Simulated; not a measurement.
input.yaml

```yaml
crystal:
  lattice:
    - [3.6395052123, 0.0, 0.0]
    - [-1.8197526062, 3.1519039711, 0.0]
    - [0.0, 0.0, 5.9110370831]
  atoms:
    - { symbol: Gd, position: [0.3333333333, 0.6666666667, 0.25], spin: 7.591 }
    - { symbol: Gd, position: [0.6666666667, 0.3333333333, 0.75], spin: 7.591 }
hamiltonian:
  xc: r2scan
  pseudopotentials:
    kind: paw
    paw:
      Gd: "pseudopotentials/Gd.paw"
basis:
  ecutwfc: 500
  fft_grid_basis: typed
kpoints:
  mp_grid: { grid: [13, 13, 7], shift: [0, 0, 0] }
magnetization:
  spin_polarized: true
scf:
  occupations: { method: fermi_dirac, width: 0.05 }
```

and its output:

```
Engine: dft, aarch64-unknown-linux-gnu
Pseudopotentials: kind: paw
Pseudopotential: Gd, paw, valence charge 18, recommended cutoff 500 eV (meta_gga) 
Functional definition: r2SCAN
  parameter k0 = 0.174
  parameter k1 = 0.065
  parameter a1 = 4.9479
  exchange = r2scan_x(k0 = k0, k1 = k1, a1 = a1)
  correlation = r2scan_c
Crystal: 2 atoms, lattice volume = 67.808 Å³
Basis set: ecut = 500 eV, 1761 PW (Γ), exchange–correlation on 108×108×180 points (64 copies of the dense FFT grid, shifted against one another)
Bands: 31, of which v1, the nominal top of the filled ones, is band 18 counted from 1 (17 counted from 0)
Symmetry: 24 space group operations
Space group: P63/mmc (ITA 194), of the structure as read, at distance tolerance 4.1e-5 Å
Magnetic group: BNS 194.263 (UNI 1493), of the structure as read, at distance tolerance 4.1e-5 Å
k-points: 84 of 1183
Non-local potential: Gd, projectors of the file, l = 0: 3, l = 1: 2, l = 2: 2, l = 3: 3
PAW form: soft (Blöchl's): semilocal exchange-correlation on the pseudo side does not see the compensation charge
PAW frozen core: Gd, regenerated for the run's functional (the file was generated under x = pbe(κ = 0.804, μ = 0.2195149727645171), c = pbe(β = 0.06672455060314922))
PAW one-centre angular grid: Gd, 2702 points (default); XC on 224 Gauss nodes
Initial density: superposition of atomic densities (chi_scale 0.1, normalization cell)
Starting moments: Σ|m| = 15.182 μB on 2 of 2 sites
Initial wavefunctions: pseudopotential atomic-orbital guess
Functional: x = r2scan, c = r2scan; τ floored in thin density (d = 2e-4 eV/Å³)
iter 1 solved again at ethr=1.76e-3 eV; its pass at ethr=3.10e-3 eV (dr2=6.32e-1 eV) is discarded
SCF iter   1: F=—  HF=-18690.881519 eV  |F-HF|=—  |Δ(HF+E_count)|=         —  Δρ=4.52e-2 (↑1.78e-2 ↓4.52e-2)  dr2=5.74e-1  dr2_τ=2.77e-2  dr2_m=5.78e-1  M=15.157 μB ∫|m|=15.157 μB  β_m=1.00  ethr=1.76e-3  ⟨swp⟩=2.1  Hψ=27404  notcnv=0
Mixer restart at iter 1: flushing history
spin=Collinear: Kerker preconditioning applied to the charge; magnetization (m = ρ↑ − ρ↓) channel mixes plain (no charge-response kernel on spin).
SCF iter   2: F=—  HF=-18691.462766 eV  |F-HF|=—  |Δ(HF+E_count)|=   5.81e-1  Δρ=1.93e-2 (↑1.27e-2 ↓1.93e-2)  dr2=5.88e-1  dr2_τ=5.38e-3  dr2_m=2.09e-2  M=15.423 μB ∫|m|=15.423 μB  β_m=1.00  ethr=1.59e-3  ⟨swp⟩=3.0  Hψ=12296  notcnv=0  defer=111  κ⁻¹=1.0e0(r=1)
SCF iter   3: F=—  HF=-18691.846916 eV  |F-HF|=—  |Δ(HF+E_count)|=   3.84e-1  Δρ=1.63e-2 (↑1.05e-2 ↓1.63e-2)  dr2=4.74e-1  dr2_τ=8.09e-4  dr2_m=9.32e-3  M=15.640 μB ∫|m|=15.641 μB  β_m=1.00  ethr=1.59e-3  ⟨swp⟩=2.2  Hψ=8378  notcnv=0  defer=112  κ⁻¹=4.3e-2(r=2)
SCF iter   4: F=—  HF=-18692.406714 eV  |F-HF|=—  |Δ(HF+E_count)|=   5.60e-1  Δρ=7.22e-3 (↑7.22e-3 ↓5.53e-3)  dr2=5.93e-2  dr2_τ=5.00e-3  dr2_m=1.59e-2  M=15.923 μB ∫|m|=16.084 μB  β_m=1.00  ethr=1.32e-3  ⟨swp⟩=3.1  Hψ=12305  notcnv=0  defer=114  κ⁻¹=2.2e-2(r=3)
SCF iter   5: F=—  HF=-18692.468969 eV  |F-HF|=—  |Δ(HF+E_count)|=   6.23e-2  Δρ=2.68e-3 (↑2.68e-3 ↓2.02e-3)  dr2=1.65e-2  dr2_τ=1.46e-4  dr2_m=7.46e-4  M=15.880 μB ∫|m|=16.037 μB  β_m=1.00  ethr=1.65e-4  ⟨swp⟩=3.4  Hψ=12439  notcnv=0  defer=115  κ⁻¹=2.2e-2(r=4)
SCF iter   6: F=—  HF=-18692.462059 eV  |F-HF|=—  |Δ(HF+E_count)|=   6.91e-3  Δρ=1.80e-3 (↑1.80e-3 ↓1.32e-3)  dr2=5.36e-3  dr2_τ=7.35e-5  dr2_m=1.55e-4  M=15.865 μB ∫|m|=15.993 μB  β_m=1.00  ethr=4.58e-5  ⟨swp⟩=2.1  Hψ=9660  notcnv=0  defer=120  κ⁻¹=1.6e-3(r=5)
SCF iter   7: F=—  HF=-18692.477327 eV  |F-HF|=—  |Δ(HF+E_count)|=   1.53e-2  Δρ=1.27e-3 (↑1.27e-3 ↓8.82e-4)  dr2=1.01e-3  dr2_τ=1.40e-5  dr2_m=5.07e-4  M=15.849 μB ∫|m|=15.919 μB  β_m=1.00  ethr=1.49e-5  ⟨swp⟩=2.5  Hψ=11000  notcnv=0  defer=129  κ⁻¹=2.6e-4(r=6)
SCF iter   8: F=—  HF=-18692.478512 eV  |F-HF|=—  |Δ(HF+E_count)|=   1.18e-3  Δρ=6.73e-4 (↑3.99e-4 ↓6.73e-4)  dr2=4.02e-4  dr2_τ=2.11e-6  dr2_m=5.52e-5  M=15.854 μB ∫|m|=15.916 μB  β_m=1.00  ethr=2.79e-6  ⟨swp⟩=2.0  Hψ=10163  notcnv=0  defer=129  κ⁻¹=9.9e-5(r=7)
SCF iter   9: F=—  HF=-18692.476140 eV  |F-HF|=—  |Δ(HF+E_count)|=   2.37e-3  Δρ=5.17e-4 (↑2.95e-4 ↓5.17e-4)  dr2=2.36e-4  dr2_τ=2.62e-6  dr2_m=4.01e-5  M=15.852 μB ∫|m|=15.919 μB  β_m=1.00  ethr=1.12e-6  ⟨swp⟩=2.0  Hψ=8537  notcnv=0  defer=135  κ⁻¹=4.7e-5(r=8)
SCF iter  10: F=—  HF=-18692.479282 eV  |F-HF|=—  |Δ(HF+E_count)|=   3.14e-3  Δρ=5.81e-4 (↑1.42e-4 ↓5.81e-4)  dr2=3.32e-4  dr2_τ=4.59e-7  dr2_m=3.40e-5  M=15.864 μB ∫|m|=15.946 μB  β_m=1.00  ethr=6.56e-7  ⟨swp⟩=2.9  Hψ=10208  notcnv=0  defer=139  κ⁻¹=5.8e-5(r=8)
SCF iter  11: F=—  HF=-18692.479299 eV  |F-HF|=—  |Δ(HF+E_count)|=   1.71e-5  Δρ=1.04e-4 (↑7.29e-5 ↓1.04e-4)  dr2=2.44e-5  dr2_τ=2.55e-7  dr2_m=1.11e-6  M=15.865 μB ∫|m|=15.948 μB  β_m=1.00  ethr=6.56e-7  ⟨swp⟩=2.0  Hψ=8326  notcnv=0  defer=139  κ⁻¹=5.9e-6(r=8)
SCF iter  12: F=—  HF=-18692.479290 eV  |F-HF|=—  |Δ(HF+E_count)|=   8.85e-6  Δρ=5.68e-5 (↑5.68e-5 ↓4.70e-5)  dr2=8.67e-6  dr2_τ=4.25e-8  dr2_m=4.08e-7  M=15.868 μB ∫|m|=15.950 μB  β_m=1.00  ethr=6.78e-8  ⟨swp⟩=2.0  Hψ=8445  notcnv=0  defer=139  κ⁻¹=1.6e-5(r=8)
SCF iter  13: F=—  HF=-18692.479318 eV  |F-HF|=—  |Δ(HF+E_count)|=   2.75e-5  Δρ=2.15e-5 (↑2.02e-5 ↓2.15e-5)  dr2=7.29e-7  dr2_τ=1.91e-8  dr2_m=3.22e-8  M=15.867 μB ∫|m|=15.950 μB  β_m=1.00  ethr=2.41e-8  ⟨swp⟩=2.0  Hψ=8277  notcnv=0  defer=139  κ⁻¹=2.3e-5(r=8)
SCF iter  14: F=—  HF=-18692.479319 eV  |F-HF|=—  |Δ(HF+E_count)|=   1.16e-6  Δρ=1.47e-5 (↑9.72e-6 ↓1.47e-5)  dr2=1.98e-7  dr2_τ=5.43e-9  dr2_m=3.10e-8  M=15.867 μB ∫|m|=15.950 μB  β_m=1.00  ethr=2.03e-9  ⟨swp⟩=2.1  Hψ=8331  notcnv=0  defer=139  κ⁻¹=1.8e-5(r=8)
SCF iter  15: F=—  HF=-18692.479319 eV  |F-HF|=—  |Δ(HF+E_count)|=   2.68e-7  Δρ=7.57e-6 (↑7.57e-6 ↓6.83e-6)  dr2=3.87e-8  dr2_τ=1.91e-9  dr2_m=6.24e-9  M=15.867 μB ∫|m|=15.950 μB  β_m=1.00  ethr=5.49e-10  ⟨swp⟩=2.1  Hψ=8325  notcnv=0  defer=139  κ⁻¹=4.8e-6(r=8)
SCF iter  16: F=—  HF=-18692.479319 eV  |F-HF|=—  |Δ(HF+E_count)|=   1.60e-7  Δρ=2.91e-6 (↑2.69e-6 ↓2.91e-6)  dr2=5.63e-9  dr2_τ=1.54e-10  dr2_m=2.06e-9  M=15.867 μB ∫|m|=15.950 μB  β_m=1.00  ethr=1.08e-10  ⟨swp⟩=2.9  Hψ=8544  notcnv=0  defer=139  κ⁻¹=4.6e-6(r=8)
SCF iter  17: F=—  HF=-18692.479319 eV  |F-HF|=—  |Δ(HF+E_count)|=   2.62e-7  Δρ=1.27e-6 (↑1.14e-6 ↓1.27e-6)  dr2=2.38e-9  dr2_τ=4.38e-11  dr2_m=1.34e-10  M=15.867 μB ∫|m|=15.950 μB  β_m=1.00  ethr=1.56e-11  ⟨swp⟩=3.0  Hψ=8727  notcnv=0  defer=139  κ⁻¹=4.4e-7(r=8)
SCF iter  18: F=-18692.479320 eV  HF=-18692.479320 eV  |F-HF|=1.14e-8  |Δ(HF+E_count)|=   9.21e-8  Δρ=1.43e-6 (↑8.08e-7 ↓1.43e-6)  dr2=2.65e-9  dr2_τ=1.88e-11  dr2_m=1.62e-10  M=15.867 μB ∫|m|=15.950 μB  ethr=6.62e-12  ⟨swp⟩=1.0  Hψ=14150  notcnv=0
SCF 1 converged in 18 iterations: F = -18692.479320 eV  dr2 = 2.65e-9
this state was not tested for a lower state beside it, because the mixer in use, unlike msr1, does not test its closes by its own steps (another_mixer; see scf.mixing.algorithm and scf.lower_state_search)
SCF converged after 18 iterations
Magnetization: 15.8675 μB (25.9337 up, 10.0663 down)
Absolute magnetization: 15.9504 μB (∫|ρ↑−ρ↓|, with the PAW one-centre terms)
Spin contamination: 0.0791 ħ² per cell (⟨S²⟩ above its minimum at these occupations)
Per-site moments (μB) at R_I (Å): [(7.587749606979587, 1.4958698446269558), (7.587749606979586, 1.4958698446269558)]
Free energy (F): -18692.479320 eV
Harris-Foulkes:  -18692.479320 eV  (|F-HF|=1.14e-8)
Internal energy: -18692.468656 eV  (E = F + TS)
E sigma→0 (E₀):  -18692.473988 eV
Entropy (-TS):   -0.010664 eV (-5.332 meV/atom)
Fermi energy:    12.066886 eV
--- Per-component energies (eV) ---
  E_band       = -108.417968
  E_kinetic    = 805.877517
  E_local      = -4276.707217  (includes V_loc(G=0)·N_el)
  E_nonlocal   = 567.682880
  E_hartree    = 1759.331495
  E_xc         = -450.930057
  E_vxc        = -565.597035  (∫ρ·V_xc dr)
  E_paw        = -12935.143764  (= ΣΔE_a)
  E_vpaw       = -188.981469  (= ΣTr[D̂ρ^β])
  E_aug_tail   = 0.000000  (compensation charges beyond the density's cutoff)
  E_vtau       = 30.640882  (kinetic-family band-sum trace: ∫τ·v_τ [+ j·A + Jᵃ·Aᵃ] dr)
  E_ewald      = -4163.258161
  E_core_change = 0.678650  (= ΣΔE_core)
  E_smearing   = -0.010664  (= −TS)
  E_closure    = 0.000000  (closes the sum)
  Σ components = -18692.479320   (vs F -18692.479320, Δ=0.00e0)
```

Open f shells have many self-consistent states, so the state found may not be the lowest.

Run time: the run behind this (2 atoms in its input) took 36 s of wall time on 4 threads (processor not recorded). The program was a development build.
